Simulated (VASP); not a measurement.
Write the native input for VASP 6.6.1 that does the following.

- Task: density of states
- Functional: PBE
- Potentials or basis: VASP PAW PBE potentials, release 64 (Ti_sv, C)
- Cutoff: 520 eV
- k mesh: 12 × 12 × 8
- Occupations: gaussian, width 0.1 eV
- Spin: no spin polarisation
- k mesh for the DOS: 18 × 18 × 12
- Occupations for the DOS: tetrahedron
- Further INCAR settings: ALGO = Normal; EDIFF = 1e-06; NBANDS = 21

The system is Ti2C.

```
CELL_PARAMETERS angstrom
3.06442 0.00000 0.00000
-1.53221 2.65387 0.00000
0.00000 0.00000 4.92640
ATOMIC_POSITIONS crystal
Ti 0.66667 0.33333 0.76442
Ti 0.33333 0.66667 0.23558
C 0.00000 0.00000 0.00000
```

The cell was built by a generator and needn't be a form met in nature.

The input as run:

POSCAR

```
Ti2C                                    
1.0
    3.0644232825      0.0000000000     -0.0000000000
   -1.5322116363      2.6538684060      0.0000000000
   -0.0000000000      0.0000000000      4.9264023118
  Ti              C             
     2     1
Direct
     0.6666666699999979    0.3333333300000021    0.7644239314445345
     0.3333333300000021    0.6666666699999979    0.2355760685554655
     1.0000000000000000    1.0000000000000000    0.0000000000000000
```

INCAR.step1

```
SYSTEM = Ti2C
PREC     = Accurate       ! precision mode
ENCUT    = 520            ! plane-wave cutoff, eV
EDIFF    = 1E-6           ! SCF threshold, eV
ISMEAR   = 0              ! smearing method
SIGMA    = 0.1            ! smearing width, eV
LREAL    = .FALSE.        ! projectors in reciprocal space
LASPH    = .TRUE.         ! aspherical terms in the spheres
NELM     = 100            ! most SCF steps
ALGO     = Normal         ! electronic algorithm
ISIF     = 2              ! what is computed and relaxed
LWAVE    = .FALSE.        ! write WAVECAR
LCHARG   = .TRUE.         ! write CHGCAR
LMAXMIX  = 4              ! l up to which the mixer works
GGA      = PE             ! functional
NBANDS   = 21             ! bands
KPAR     = 4
```

KPOINTS.step1

```
regular mesh
0
G
  12 12 8
  0 0 0
```

INCAR.step2

```
SYSTEM = Ti2C
PREC     = Accurate       ! precision mode
ENCUT    = 520            ! plane-wave cutoff, eV
EDIFF    = 1E-6           ! SCF threshold, eV
ISMEAR   = -5             ! smearing method
SIGMA    = 0.1            ! smearing width, eV
LREAL    = .FALSE.        ! projectors in reciprocal space
LASPH    = .TRUE.         ! aspherical terms in the spheres
NELM     = 100            ! most SCF steps
ALGO     = Normal         ! electronic algorithm
ISIF     = 2              ! what is computed and relaxed
LWAVE    = .FALSE.        ! write WAVECAR
LCHARG   = .FALSE.        ! write CHGCAR
LMAXMIX  = 4              ! l up to which the mixer works
GGA      = PE             ! functional
LORBIT   = 11             ! projections on sites
NBANDS   = 21             ! bands
KPAR     = 4            
NEDOS    = 2001           ! points of the DOS
ICHARG   = 11             ! starting density
```

KPOINTS.step2

```
regular mesh
0
G
  18 18 12
  0 0 0
```

Potentials or basis: VASP PAW PBE potentials, release 64 (Ti_sv, C).

The run is started by

```sh
$ cat potpaw_PBE.64/Ti_sv/POTCAR potpaw_PBE.64/C/POTCAR > POTCAR
$ cp INCAR.step1 INCAR
$ cp KPOINTS.step1 KPOINTS
$ mpirun -np 4 vasp_std > vasp.out
$ cp INCAR.step2 INCAR
$ cp KPOINTS.step2 KPOINTS
$ mpirun -np 4 vasp_std > vasp.out
```

Results of the run:

```yaml
Valence_electrons_inside_the_program's_atomic_spheres: Ti 10.31; C 2.44
```

It took 57 s on 4 MPI ranks on Intel(R) Xeon(R) Platinum 8488C (Sapphire Rapids) (shared host), peak memory 0.38 GiB a rank.
